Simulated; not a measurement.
## Two states of MnCl2

```
Mn Cl
1.0
     5.97313    0.00000    0.00000
     0.00000    5.97313    0.00000
     0.00000    0.00000    3.92645
Mn Cl
2 4
Cartesian
  0.0000 0.0000 0.0000
  2.9866 2.9866 1.9632
  1.8158 1.8158 0.0000
  4.1573 4.1573 0.0000
  4.8024 1.1707 1.9632
  1.1707 4.8024 1.9632
```

Single point with PBE, with U_eff = 4.84 eV on Mn d (all-electron-ortho-atomic projectors). Cutoff 420 eV, PAW datasets, 4×4×6 Γ-centred k mesh, fermi-dirac filling (width 0.0102 eV).

State A: Mn1 up, Mn2 down (collinear spin). State B: Mn1 up, Mn2 up (collinear spin).

Task: Which state is lower, and how do they differ?

Result: State A is lower by 5.8 meV an atom at zero smearing.

```tsv
state	free energy (meV/atom)	largest moment in a small sphere (μB)	net moment (μB/cell)	gap on mesh (eV)	pressure (GPa)	largest force (eV/Å)
A	0.0	4.53	0.00	4.04	1.1	0.04
B	5.8	4.55	10.00	3.21	1.4	0.03
```

Origin: a known structure type with other elements, at an estimated volume, so it need not be a known compound.

Run times: of two timed runs behind this (inputs of 6 atoms), the shorter needed 40 s of wall time and the longer 50 s, on one thread (processor not recorded). The program was a development build.
